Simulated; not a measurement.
# H started in the second kind of void in perovskite LaGaO3, 41 atoms, charge 0, part 3 of 3

PAW. Earlier steps stand in the parts before.

## 4. r²SCAN on the same atoms

File in.yaml:

```yaml
crystal:
  lattice:
    - [7.729308, 0.000000, 0.000000]
    - [0.000000, 7.729308, 0.000000]
    - [0.000000, 0.000000, 7.729308]
  atoms:
    - { symbol: La, position: [0.991027, 0.001339, 0.005192] }
    - { symbol: La, position: [0.995043, 0.998538, 0.510591] }
    - { symbol: La, position: [0.010698, 0.501726, 0.994703] }
    - { symbol: La, position: [0.005809, 0.499107, 0.485422] }
    - { symbol: La, position: [0.497687, 0.994814, 0.002921] }
    - { symbol: La, position: [0.487617, 0.014200, 0.490791], spin: 0.143 }
    - { symbol: La, position: [0.502187, 0.493428, 0.992880] }
    - { symbol: La, position: [0.513796, 0.493575, 0.487535], spin: 0.143 }
    - { symbol: Ga, position: [0.247886, 0.250417, 0.245016] }
    - { symbol: Ga, position: [0.248896, 0.250007, 0.747191] }
    - { symbol: Ga, position: [0.250882, 0.750423, 0.249423] }
    - { symbol: Ga, position: [0.244610, 0.750279, 0.750092] }
    - { symbol: Ga, position: [0.752274, 0.249351, 0.245317] }
    - { symbol: Ga, position: [0.749880, 0.248133, 0.747726] }
    - { symbol: Ga, position: [0.750330, 0.750572, 0.249878] }
    - { symbol: Ga, position: [0.756096, 0.749041, 0.751018] }
    - { symbol: O, position: [0.263755, 0.287239, 0.996374] }
    - { symbol: O, position: [0.229953, 0.215725, 0.495805] }
    - { symbol: O, position: [0.261531, 0.710575, 0.998972] }
    - { symbol: O, position: [0.228830, 0.787724, 0.500018], spin: 0.143 }
    - { symbol: O, position: [0.732725, 0.207738, 0.996326] }
    - { symbol: O, position: [0.766708, 0.286636, 0.497110] }
    - { symbol: O, position: [0.741170, 0.791725, 0.000250] }
    - { symbol: O, position: [0.771418, 0.706013, 0.500391], spin: 0.143 }
    - { symbol: O, position: [0.999968, 0.288727, 0.228482] }
    - { symbol: O, position: [0.998954, 0.206626, 0.763556] }
    - { symbol: O, position: [0.999991, 0.712085, 0.232779] }
    - { symbol: O, position: [0.000386, 0.793435, 0.768039] }
    - { symbol: O, position: [0.499715, 0.220206, 0.255889] }
    - { symbol: O, position: [0.499651, 0.289287, 0.730214] }
    - { symbol: O, position: [0.500980, 0.790273, 0.257748], spin: 0.143 }
    - { symbol: O, position: [0.500360, 0.706414, 0.758161], spin: 0.143 }
    - { symbol: O, position: [0.219987, 0.000312, 0.211584] }
    - { symbol: O, position: [0.290861, 0.999638, 0.777725] }
    - { symbol: O, position: [0.283262, 0.500608, 0.284184] }
    - { symbol: O, position: [0.208273, 0.500065, 0.716160] }
    - { symbol: O, position: [0.787632, 0.001296, 0.283727] }
    - { symbol: O, position: [0.711782, 0.996162, 0.705998] }
    - { symbol: O, position: [0.713758, 0.499143, 0.215383] }
    - { symbol: O, position: [0.784560, 0.499355, 0.788632] }
    - { symbol: H, position: [0.502748, 0.753421, 0.596116], spin: 0.143 }
  symmetry: { detect: false }
kpoints:
  mp_grid: { grid: [1, 1, 1], shift: [0.25, 0.25, 0.25] }
hamiltonian:
  xc: r2scan
magnetization:
  spin_polarized: true
scf:
  occupations: { method: fermi_dirac, width: 0.01 }
output:
  forces: true
  eigenvalues: true
  populations: true
  eigenstates: { kpoints: [[0.25, 0.25, 0.25]], e_range: [-6.0, 6.0], localisation: true }
  write_density: true
  write_potential: true
  elf: true
  volumetric_format: npy
```

Launch:

```
> dft run in.yaml --threads 8 --pin off --max-ram 13300MiB --runs-dir r --events-out ev --progress --plain
```

What it wrote:

```text
La: projections on atomic orbitals take those of the free atom [Kr 4d10] 4f0 5s2 5p6 5d1 6s2, of charge +0.00 (hamiltonian.pseudopotentials.projection_atoms); the dataset's partial waves leave at most 1.9e-5 of an orbital's norm unspanned inside its sphere
Pseudopotentials: kind: paw
Functional definition: r2SCAN
  parameter k0 = 0.174
  parameter k1 = 0.065
  parameter a1 = 4.9479
  exchange = r2scan_x(k0 = k0, k1 = k1, a1 = a1)
  correlation = r2scan_c
Crystal: 41 atoms, lattice volume = 461.766 Å³
Basis set: ecut = 500 eV, 11753 PW (Γ), exchange–correlation on 240×240×240 points (64 copies of the dense FFT grid, shifted against one another)
Bands: 211, of which v1, the nominal top of the filled ones, is band 169 counted from 1 (168 counted from 0)
Symmetry: 1 space group operations
k-points: 1
Non-local potential: La, projectors of the file, l = 0: 3, l = 1: 2, l = 2: 2, l = 3: 3
Non-local potential: Ga, projectors of the file, l = 0: 2, l = 1: 2, l = 2: 3, l = 3: 1
Non-local potential: O, projectors of the file, l = 0: 2, l = 1: 2, l = 2: 1
Non-local potential: H, projectors of the file, l = 0: 2, l = 1: 1
PAW form: soft (Blöchl's): semilocal exchange-correlation on the pseudo side does not see the compensation charge
PAW frozen core: La, regenerated for the run's functional (the file was generated under x = pbe(κ = 0.804, μ = 0.2195149727645171), c = pbe(β = 0.06672455060314922))
PAW frozen core: Ga, regenerated for the run's functional (the file was generated under x = pbe(κ = 0.804, μ = 0.2195149727645171), c = pbe(β = 0.06672455060314922))
PAW frozen core: O, regenerated for the run's functional (the file was generated under x = pbe(κ = 0.804, μ = 0.2195149727645171), c = pbe(β = 0.06672455060314922))
PAW one-centre angular grid: La, 974 points (default); XC on 160 Gauss nodes
PAW one-centre angular grid: Ga, 590 points (default); XC on 160 Gauss nodes
PAW one-centre angular grid: O, 302 points (default); XC on 160 Gauss nodes
PAW one-centre angular grid: H, 302 points (default); XC on 160 Gauss nodes
Initial density: superposition of atomic densities (chi_scale 0.1, normalization cell, long waves kept (reshape's long-wave potential 0.03 eV rms))
Starting moments: Σ|m| = 1.001 μB on 7 of 41 sites
Initial wavefunctions: pseudopotential atomic-orbital guess
Functional: x = r2scan, c = r2scan; τ floored in thin density (d = 2e-4 eV/Å³)
SCF iter   1: F=—  HF=-94142.864842 eV  |F-HF|=—  |Δ(HF+E_count)|=         —  Δρ=3.94e-2 (↑3.91e-2 ↓3.94e-2)  dr2=1.77e1  dr2_τ=3.88e-1  dr2_m=9.54e-2  M=1.000 μB ∫|m|=1.062 μB  β_m=1.00  ethr=3.10e-3  ⟨swp⟩=5.0  Hψ=1564  notcnv=0
Mixer restart at iter 1: flushing history
[... from here the SCF cycle lines were not kept, up to the last twenty ...]
preconditioner: auto → Resta (q_TF=auto, 2.589 Å⁻¹)  ε∞=6.2  [insulator: Δε(μ)=0.252 eV  Ē_g=13.532 eV  σ=0.010 eV  W_gap=1.00  n_scr=146 (ndim 8)  ℏωp=31.0 eV  f_vac=0.000  D(μ)=0.00/eV (n_scr^D=0)  ε∞_Penn≈6.2]
spin=Collinear: Resta preconditioning applied to the charge; magnetization (m = ρ↑ − ρ↓) channel mixes plain (no charge-response kernel on spin).
SCF iter   2: F=—  HF=-94146.604106 eV  |F-HF|=—  |Δ(HF+E_count)|=    3.74e0  Δρ=2.78e-2 (↑2.78e-2 ↓2.78e-2)  dr2=8.42e0  dr2_τ=4.95e-2  dr2_m=3.08e-2  M=1.000 μB ∫|m|=1.098 μB  β_m=1.00  ethr=3.10e-3  ⟨swp⟩=2.0  Hψ=673  notcnv=0  defer=35  κ⁻¹=1.0e0(r=1)
SCF iter   3: F=—  HF=-94152.128061 eV  |F-HF|=—  |Δ(HF+E_count)|=    5.52e0  Δρ=1.44e-2 (↑1.41e-2 ↓1.44e-2)  dr2=2.42e0  dr2_τ=2.94e-2  dr2_m=9.75e-3  M=1.000 μB ∫|m|=1.122 μB  β_m=1.00  ethr=2.50e-3  ⟨swp⟩=4.0  Hψ=661  notcnv=0  defer=35  κ⁻¹=1.8e-1(r=2)
SCF iter   4: F=—  HF=-94154.026709 eV  |F-HF|=—  |Δ(HF+E_count)|=    1.90e0  Δρ=4.44e-3 (↑3.99e-3 ↓4.44e-3)  dr2=2.14e-1  dr2_τ=3.84e-3  dr2_m=3.70e-3  M=1.000 μB ∫|m|=1.105 μB  β_m=1.00  ethr=7.18e-4  ⟨swp⟩=5.0  Hψ=927  notcnv=0  defer=44  κ⁻¹=2.4e-2(r=3)
SCF iter   5: F=—  HF=-94154.016743 eV  |F-HF|=—  |Δ(HF+E_count)|=         —  Δρ=2.33e-3 (↑2.33e-3 ↓2.27e-3)  dr2=4.77e-2  dr2_τ=8.37e-4  dr2_m=9.00e-5  M=1.000 μB ∫|m|=1.086 μB  β_m=1.00  ethr=6.36e-5  ⟨swp⟩=4.0  Hψ=827  notcnv=0  defer=68
Mixer restart at iter 5: flushing history
SCF iter   6: F=—  HF=-94154.056238 eV  |F-HF|=—  |Δ(HF+E_count)|=   3.95e-2  Δρ=1.69e-3 (↑1.69e-3 ↓1.67e-3)  dr2=2.76e-2  dr2_τ=4.33e-4  dr2_m=7.25e-6  M=1.000 μB ∫|m|=1.086 μB  β_m=1.00  ethr=1.41e-5  ⟨swp⟩=2.0  Hψ=806  notcnv=0  defer=70  κ⁻¹=1.0e0(r=1)
SCF iter   7: F=—  HF=-94154.095450 eV  |F-HF|=—  |Δ(HF+E_count)|=   3.92e-2  Δρ=3.59e-4 (↑3.36e-4 ↓3.59e-4)  dr2=2.62e-3  dr2_τ=2.28e-5  dr2_m=1.08e-5  M=1.000 μB ∫|m|=1.084 μB  β_m=1.00  ethr=8.20e-6  ⟨swp⟩=4.0  Hψ=783  notcnv=0  defer=70  κ⁻¹=9.1e-3(r=2)
SCF iter   8: F=—  HF=-94154.095077 eV  |F-HF|=—  |Δ(HF+E_count)|=   3.73e-4  Δρ=1.87e-4 (↑1.84e-4 ↓1.87e-4)  dr2=5.29e-4  dr2_τ=4.84e-6  dr2_m=9.15e-7  M=1.000 μB ∫|m|=1.083 μB  β_m=1.00  ethr=7.78e-7  ⟨swp⟩=2.0  Hψ=670  notcnv=0  defer=70  κ⁻¹=2.5e-3(r=3)
SCF iter   9: F=—  HF=-94154.095545 eV  |F-HF|=—  |Δ(HF+E_count)|=   4.68e-4  Δρ=1.09e-4 (↑1.06e-4 ↓1.09e-4)  dr2=1.33e-4  dr2_τ=1.19e-6  dr2_m=1.80e-7  M=1.000 μB ∫|m|=1.083 μB  β_m=1.00  ethr=1.57e-7  ⟨swp⟩=2.0  Hψ=699  notcnv=0  defer=70  κ⁻¹=1.3e-3(r=4)
SCF iter  10: F=—  HF=-94154.095752 eV  |F-HF|=—  |Δ(HF+E_count)|=   2.07e-4  Δρ=3.40e-5 (↑3.31e-5 ↓3.40e-5)  dr2=1.09e-5  dr2_τ=7.67e-8  dr2_m=1.72e-7  M=1.000 μB ∫|m|=1.083 μB  β_m=1.00  ethr=3.95e-8  ⟨swp⟩=2.0  Hψ=767  notcnv=0  defer=70  κ⁻¹=1.9e-4(r=5)
SCF iter  11: F=—  HF=-94154.095752 eV  |F-HF|=—  |Δ(HF+E_count)|=   4.92e-7  Δρ=1.86e-5 (↑1.86e-5 ↓1.85e-5)  dr2=3.49e-6  dr2_τ=3.06e-8  dr2_m=8.83e-9  M=1.000 μB ∫|m|=1.083 μB  β_m=1.00  ethr=3.25e-9  ⟨swp⟩=2.0  Hψ=681  notcnv=0  defer=70  κ⁻¹=3.6e-5(r=6)
SCF iter  12: F=—  HF=-94154.095752 eV  |F-HF|=—  |Δ(HF+E_count)|=   3.93e-7  Δρ=5.54e-6 (↑5.48e-6 ↓5.54e-6)  dr2=3.20e-7  dr2_τ=5.82e-9  dr2_m=9.47e-9  M=1.000 μB ∫|m|=1.083 μB  β_m=1.00  ethr=1.03e-9  ⟨swp⟩=2.0  Hψ=731  notcnv=0  defer=70  κ⁻¹=6.3e-6(r=7)
SCF iter  13: F=—  HF=-94154.095753 eV  |F-HF|=—  |Δ(HF+E_count)|=   2.56e-7  Δρ=2.85e-6 (↑2.85e-6 ↓2.84e-6)  dr2=7.72e-8  dr2_τ=1.20e-9  dr2_m=3.85e-10  M=1.000 μB ∫|m|=1.083 μB  β_m=1.00  ethr=9.49e-11  ⟨swp⟩=2.0  Hψ=705  notcnv=0  defer=70  κ⁻¹=1.3e-6(r=8)
SCF iter  14: F=-94154.095753 eV  HF=-94154.095753 eV  |F-HF|=1.66e-8  |Δ(HF+E_count)|=   7.46e-8  Δρ=1.63e-6 (↑1.59e-6 ↓1.63e-6)  dr2=2.55e-8  dr2_τ=2.86e-10  dr2_m=1.63e-10  M=1.000 μB ∫|m|=1.083 μB  ethr=2.29e-11  ⟨swp⟩=20.0  Hψ=4199  notcnv=0
SCF 1 converged in 14 iterations: F = -94154.095753 eV  dr2 = 2.55e-8
this state was not tested for a lower state beside it, because the mixer in use, unlike msr1, does not test its closes by its own steps (another_mixer; see scf.mixing.algorithm and scf.lower_state_search)
NSCF: frozen V_eff on 1 k-points
SCF converged after 14 iterations
Magnetization: 1.0000 μB (169.0000 up, 168.0000 down)
Absolute magnetization: 1.0865 μB (∫|ρ↑−ρ↓|, with the PAW one-centre terms)
Spin contamination: 0.0035 ħ² per cell (⟨S²⟩ above its minimum at these occupations)
Per-site moments (μB) at R_I (Å): [(0.0007611631761705179, 0.9828228955458753), (0.0031096349783721945, 0.9800926941632073), (0.0007974824363715409, 0.9754926563559215), (0.0034063874206325725, 0.9787351484515189), (0.0028863481054488267, 0.9749935236756998), (0.05639963000882648, 0.8980030063061345), (0.018635198892234868, 0.9790981917122625), (0.04144327876796068, 0.8985905888244078), (0.0001075 [...]
Free energy (F): -94154.095753 eV
Harris-Foulkes:  -94154.095753 eV  (|F-HF|=1.66e-8)
Internal energy: -94154.095753 eV  (E = F + TS)
E sigma→0 (E₀):  -94154.095753 eV
Fermi energy:    14.756010 eV
--- Per-component energies (eV) ---
  E_band       = 435.847401
  E_kinetic    = 6771.385290
  E_local      = -23439.248802  (includes V_loc(G=0)·N_el)
  E_nonlocal   = 5399.947268
  E_hartree    = 10374.847160
  E_xc         = -3347.352270
  E_vxc        = -4332.119686  (∫ρ·V_xc dr)
  E_paw        = -63475.586638  (= ΣΔE_a)
  E_vpaw       = -4963.423350  (= ΣTr[D̂ρ^β])
  E_aug_tail   = 0.024209  (compensation charges beyond the density's cutoff)
  E_vtau       = 249.576917  (kinetic-family band-sum trace: ∫τ·v_τ [+ j·A + Jᵃ·Aᵃ] dr)
  E_ewald      = -26432.668928
  E_core_change = -5.443042  (= ΣΔE_core)
  E_smearing   = -0.000000  (= −TS)
  E_closure    = -0.000000  (closes the sum)
  Σ components = -94154.095753   (vs F -94154.095753, Δ=0.00e0)
--- Forces (eV/Å), atoms counted from 1 ---
  atom   1  La     0.05290397    -0.01096760     0.01580306
  atom   2  La    -0.01171628    -0.01351238    -0.06866938
  atom   3  La    -0.06304046     0.00642446    -0.01202689
  atom   4  La     0.01322408     0.01599160     0.06375790
  atom   5  La    -0.02944382    -0.00095808    -0.03988052
  atom   6  La     0.04392965    -0.13939995     0.06982205
  atom   7  La     0.02572865     0.04081773     0.03533140
  atom   8  La    -0.06531322     0.12207521     0.05621845
  atom   9  Ga    -0.00481664     0.00136311    -0.01316697
  atom  10  Ga    -0.00390184    -0.00324803     0.01044172
  atom  11  Ga    -0.00664421     0.00187872     0.00591265
  atom  12  Ga     0.03615452    -0.00016630    -0.00701030
  atom  13  Ga     0.00089480     0.00115456    -0.00553580
  atom  14  Ga     0.00313664     0.00168530     0.00316601
  atom  15  Ga     0.00779029     0.00276946    -0.00324421
  atom  16  Ga    -0.03652292     0.00262593    -0.00504854
  atom  17  O     -0.03488290    -0.12840318    -0.01634773
  atom  18  O      0.05104603     0.11950997     0.00494809
  atom  19  O     -0.03216003     0.12519863     0.00591562
  atom  20  O     -0.01514288    -0.10094024    -0.02509640
  atom  21  O      0.04788573     0.13050845    -0.00596540
  atom  22  O     -0.03542619    -0.11108834     0.00430908
  atom  23  O      0.02259776    -0.13554159    -0.00519204
  atom  24  O      0.02158966     0.10079316    -0.01089562
  atom  25  O     -0.00220070    -0.13514339     0.04437626
  atom  26  O     -0.00078038     0.14332448    -0.03632708
  atom  27  O      0.00907588     0.12325286     0.03713165
  atom  28  O     -0.00691594    -0.14817742    -0.05538388
  atom  29  O     -0.00222533     0.09070238    -0.03052005
  atom  30  O     -0.00584977    -0.10772102     0.03402426
  atom  31  O      0.00012925    -0.13083260    -0.03670497
  atom  32  O      0.00261679     0.01256247     0.13900068
  atom  33  O      0.06204705     0.02085923     0.10058845
  atom  34  O     -0.11091654    -0.00066328    -0.06673907
  atom  35  O     -0.07450163    -0.00349175    -0.09231700
  atom  36  O      0.11133284     0.00202982     0.06463120
  atom  37  O     -0.10140532     0.00833382    -0.08747432
  atom  38  O      0.08603374     0.01282225     0.12329224
  atom  39  O      0.11159067     0.00792367     0.05552852
  atom  40  O     -0.06006289    -0.01086755    -0.10000770
  atom  41  H     -0.00582520     0.08656360    -0.15075449
  max |Σ_I F_I| component: 1.09e-4 eV/Å
--- Band table (eV) ---
  k-point 0 ↑: bands = [... 156 lower levels ..., "10.5964", "10.6183", "10.6834", "10.7265", "10.7765", "10.7936", "10.9123", "11.0308", "11.0721", "11.0945", "11.1210", "11.1595", "13.9068", "16.4884", "16.6377", "16.6795", "16.7433", "16.7522", "16.7639", "16.7807", "16.7995", "16.8140", "16.8336", "16.8461", ... 31 higher levels ...]
  k-point 0 ↓: bands = [... 156 lower levels ..., "10.6071", "10.6284", "10.6937", "10.7356", "10.7862", "10.8057", "10.9261", "11.0461", "11.0911", "11.1050", "11.1310", "11.1726", "15.6053", "16.5359", "16.6792", "16.6993", "16.7584", "16.7643", "16.7744", "16.7950", "16.8116", "16.8258", "16.8504", "16.8605", ... 31 higher levels ...]
--- Löwdin populations: 41 sites ---
  site symbol       q [e]    m [muB]
     0     La      9.8494     0.0026
     1     La      9.8501     0.0099
     2     La      9.8553     0.0024
     3     La      9.8538     0.0102
     4     La      9.8482     0.0081
     5     La      9.9591     0.1970
     6     La      9.8611     0.0526
     7     La      9.9188     0.1421
     8     Ga     12.0420     0.0007
     9     Ga     12.0410    -0.0000
    10     Ga     12.0401    -0.0007
    11     Ga     12.0315    -0.0040
    12     Ga     12.0418     0.0003
    13     Ga     12.0420     0.0000
    14     Ga     12.0384    -0.0010
    15     Ga     12.0318    -0.0031
    16      O      6.6608     0.0018
    17      O      6.6596     0.0013
    18      O      6.6665     0.0020
    19      O      6.6632     0.0178
    20      O      6.6609     0.0013
    21      O      6.6592     0.0007
    22      O      6.6609     0.0016
    23      O      6.6538     0.0175
    24      O      6.6599     0.0004
    25      O      6.6600     0.0003
    26      O      6.6620     0.0005
    27      O      6.6557     0.0001
    28      O      6.6534     0.0063
    29      O      6.6621     0.0035
    30      O      6.6613     0.0084
    31      O      6.6086     0.2257
    32      O      6.6582    -0.0001
    33      O      6.6573    -0.0006
    34      O      6.6527     0.0015
    35      O      6.6579    -0.0005
    36      O      6.6543     0.0005
    37      O      6.6625    -0.0008
    38      O      6.6502     0.0016
    39      O      6.6592    -0.0007
    40      H      0.8545     0.2793
  spilling = 0.003207 (of n_electrons = 337.000000)
```

It took 48 s on 8 threads of Arm Neoverse-V1, shared host; peak memory 2.4 GiB.

Spacing of the frontier levels at the single k point (¼, ¼, ¼): 1.70 eV (13.907 to 15.605 eV).

The states next to the gap (eigenstates.tsv), from the top filled level:

| level (eV) | spin | filling | atoms sharing it | main element | its share | largest atom |
| --- | --- | --- | --- | --- | --- | --- |
| 0.00 | up | 1.00 | 4.9 | O | 0.40 | H41 (0.36) |
| 1.70 | down | 0.00 | 7.1 | La | 0.38 | H41 (0.29) |

On these atoms r²SCAN leaves forces up to 0.17 eV/Å (on H41), as they were relaxed at another level of theory (and may have been on other k points).

Where the spin sits (Löwdin, μB): H41 +0.28, O32 +0.23, La6 +0.20, La8 +0.14, La7 +0.05.

## 5. Outcome

The summary covers parts 1 to 3.

| level | time | top filled to lowest empty (eV) | moment (μB) |
| --- | --- | --- | --- |
| PBEsol, relaxation | 3.3 min (8 CPU threads) | 0.93 | 1.00 |
| HSE06 | 5.5 min (8 CPU threads) | 2.44 | 1.00 |
| r²SCAN | 48 s (8 CPU threads) | 1.70 | 1.00 |

| quantity | value |
| --- | --- |
| relaxation | 18 recorded steps, 2.47 eV gained |
| largest shift | 0.71 Å (H41) |
| largest local moment | +0.28 μB on H |

Relaxation gains 2.47 eV, with shifts up to 0.71 Å (H41). At the same k points, PBEsol gives a spacing 1.50 eV smaller and r²SCAN gives a spacing 0.74 eV smaller than the 2.44 eV of HSE06. In a defect cell this spacing can involve defect levels, so it need not be the gap. The HSE06 single point took about 6.9 times as long as the r²SCAN one on the same kind of device.
